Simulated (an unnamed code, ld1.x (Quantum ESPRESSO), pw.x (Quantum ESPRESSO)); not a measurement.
From atom to crystal: TM potential for Tl

* Element: Tl
* Generator: ld1.x (Quantum ESPRESSO) 7.5
* Type: norm-conserving Troullier–Martins (Kleinman–Bylander form)
* Functional: LDA (PW92)
* Relativity: scalar-relativistic
* Frozen core: [Xe] 4f14
* Valence charge: 13
* Reference configuration: 5d10 6s2 6p1
* Partial waves: 6p (bound): rc 3.06 bohr; 5d (bound): rc 2.15 bohr; 6s (bound): rc 1.70 bohr
* Local potential: the s channel
* Core correction: Bessel-smoothed model core inside 0.85 bohr

Atomic tests: cutoffs needed: 50 Ry and 90 Ry (the cutoffs (Ry, on a coarse ladder) from which the occupation-weighted sum of valence levels, in a spherical-Bessel basis at the reference potential, stays within 10 and 1 mRy of its value at 400 Ry); ghost test: no extra level below or beside the all-electron valence levels (p, d, s, f tested) (spherical-Bessel basis up to 400 Ry, 20 bohr box); largest excitation error: -63 meV (all-electron minus pseudo) for 5d10 6s0 6p0, out of 7 test configurations.

Crystal test: bcc Tl in pw.x 7.5, no spin, 12³ k-points, Fermi–Dirac smearing 0.01 Ry, cutoffs 110/440 Ry. The reference is all-electron LAPW (unnamed code) with the same functional, mesh and smearing; V0 and B0 come from Birch–Murnaghan fits to the pressures at five volumes. Errors are pseudo minus all-electron; Δ is the rms difference of the E(V) curves that follow from these fits, minima aligned, over ±6 % about the mean V0. Mesh and smearing are coarse, so the numbers serve the comparison and aren't converged zero-temperature values; the lattice is a test structure that the element need not adopt.

All-electron: a0 = 3.795 Å (V0 = 27.32 Å³/atom), B0 = 42.4 GPa.

How far does the potential miss the all-electron equation of state?

mean pressure error (GPa): +0.30; a0 (Å): 3.803; a0 error (%): +0.23; B0 error (%): +0.6; Δ (meV/atom): 1.8.

| V (Å³/atom) | P all-electron (GPa) | P pseudo (GPa) |
| --- | --- | --- |
| 26.120 | 2.15 | 2.55 |
| 26.808 | 0.85 | 1.19 |
| 27.495 | -0.27 | 0.03 |
| 28.182 | -1.21 | -0.96 |
| 28.870 | -2.01 | -1.80 |

At the middle volume, how do free energy and pressure move when the wave cutoff is lowered (ecutrho kept at four times it)?

```tsv
cutoff (Ry)	shift of F (meV/atom)	shift of P (GPa)
50	+52.0	-1.34
66	+30.3	-0.27
88	+3.3	-0.09
```

The run at the middle volume (72 k-points, 7 iterations) took about 27 s on one core of a shared host (Intel(R) Xeon(R) 6975P-C, 192 threads, 378 GiB, load 86).
